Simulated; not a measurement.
# What internal relaxation does to the elastic constants of SiSnGe2

Theory: DFT PBE, scalar-relativistic, plane waves, PAW. Settings: 420 eV plane-wave cutoff, Γ-centred 12×12×12 mesh, Fermi-Dirac smearing of 0.15 eV. No spin polarisation.

Relaxed structure:
```
CELL_PARAMETERS angstrom
2.08640 1.20458 6.85443
-2.08640 1.20458 6.85443
0.00000 -2.40916 6.85443
ATOMIC_POSITIONS crystal
Si 0.00035 0.00035 0.00035
Sn 0.50052 0.50052 0.50052
Ge 0.11780 0.11780 0.11780
Ge 0.63132 0.63132 0.63132
```

The cell was built by swapping an element in a database structure (itself possibly hypothetical) and relaxing; it need not be the stable form of this composition. In a metal, frequencies and elastic constants depend on the k mesh and the smearing, soft modes and shear constants most.

Clamped-ion constants (GPa, Voigt order; atoms follow the strain homogeneously):
```
127.1  25.1  12.5 -18.3   0.0   0.0
 25.1 127.1  12.5  18.3   0.0   0.0
 12.5  12.5 146.6   0.0   0.0   0.0
-18.3  18.3   0.0  41.0   0.0   0.0
  0.0   0.0   0.0   0.0  41.0 -18.3
  0.0   0.0   0.0   0.0 -18.3  51.0
```

Task: What are the constants once the atoms relax in each strained cell?

Result:
C11 = 104.2, C12 = 31.8, C13 = 26.0, C14 = -7.9, C22 = 104.2, C23 = 26.0, C24 = 7.9, C33 = 117.8, C44 = 33.3, C55 = 33.3, C56 = -7.9, C66 = 36.2 GPa; the others vanish.
The Voigt shear modulus goes from 50.0 to 36.7 GPa and the Voigt bulk modulus from 55.7 to 54.9 GPa. Relaxation subtracts ΛᵀK⁻¹Λ/V, with Λ the forces that a strain puts on the atoms and K the zone-centre force constants. At a stable cell this can only lower the diagonal constants, and it acts only for strains that share their symmetry with an optical mode; elsewhere, and where the coupling is weak, the constants hardly move.

Cost: 2 runs of about 72 core-minutes in all, on Intel Xeon Platinum 8488C (Sapphire Rapids), Intel Xeon Platinum 8259CL (Skylake/Cascade Lake) (shared hosts).